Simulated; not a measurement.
Method: DFT PBE, scalar-relativistic, plane waves, PAW. Settings: cutoff 420 eV, Γ-centred meshes spaced at most about 0.3 Å⁻¹, and about 0.25 Å⁻¹ or finer for metals (2π included), Gaussian smearing. No spin polarisation.

Each guess is relaxed in cell and atoms at zero pressure, on a coarse mesh first where it starts far from rest and then on a converged one. The steps can't lower the symmetry of the start, but it can rise. Energies are static (0 K, no zero-point motion).

Two unrelaxed guesses for HfSc2N2:

A.

```
CELL_PARAMETERS angstrom
-1.99155 1.99155 4.55506
1.99155 -1.99155 4.55506
1.99155 1.99155 -4.55506
ATOMIC_POSITIONS crystal
Hf 0.00000 0.00000 0.00000
Sc 0.75000 0.25000 0.50000
Sc 0.25000 0.75000 0.50000
N 0.37500 0.37500 0.00000
N 0.62500 0.62500 0.00000
```

B.

```
CELL_PARAMETERS angstrom
-1.93622 1.93622 4.93023
1.93622 -1.93622 4.93023
1.93622 1.93622 -4.93023
ATOMIC_POSITIONS crystal
Hf 0.00000 0.00000 0.00000
Sc 0.63698 0.63698 0.00000
Sc 0.36302 0.36302 0.00000
N 0.75000 0.25000 0.50000
N 0.25000 0.75000 0.50000
```

**Question.** Which guess leads to the lower structure, and by how much?

**Answer.** B ends lower, by 0.41 eV/atom. A: I4/mmm at 14.5 Å³/atom → I4/mmm (ThCr2Si2 type) at 13.5 Å³/atom; B: I4/mmm at 14.8 Å³/atom → I4/mmm at 15.0 Å³/atom. Counting N atoms around Hf and Sc (those within 1.25 times the shortest such distance or 1.15 times the sum of covalent radii; the shortest distance is added where it is long for a bond), the end of A has Hf 8, Sc 4 and the end of B has Hf 8 from 3.1 Å, Sc 4. End of A. Conventional cell: a = 3.564 Å, c = 10.652 Å. Hf has 8 N at 2.84 Å and 8 Sc at 3.20 Å; Sc is surrounded by 4 N at 2.24 Å, 4 Sc at 2.52 Å and 4 Hf at 3.20 Å; N is surrounded by 4 Sc at 2.24 Å, 1 N at 2.62 Å and 4 Hf at 2.84 Å. End of B. Conventional cell: a = 4.012 Å, c = 9.348 Å. Hf has 10 Sc at 3.07–3.26 Å and 8 N at 3.08 Å; around Sc lie 4 N at 2.14 Å, 5 Hf at 3.07–3.26 Å and 5 Sc at 3.20 Å; around N lie 4 Sc at 2.14 Å, 4 N at 2.84 Å and 4 Hf at 3.08 Å.

Ends held by symmetry can be saddle points. Neither end is the lowest form computed: that has space group P-3m1 (No. 164) and lies 149 meV/atom below the better end. These runs have no spin–orbit coupling, which can matter for Hf. Some structure types and database cells were kept out of the candidates from the start, so a known form may be missing.
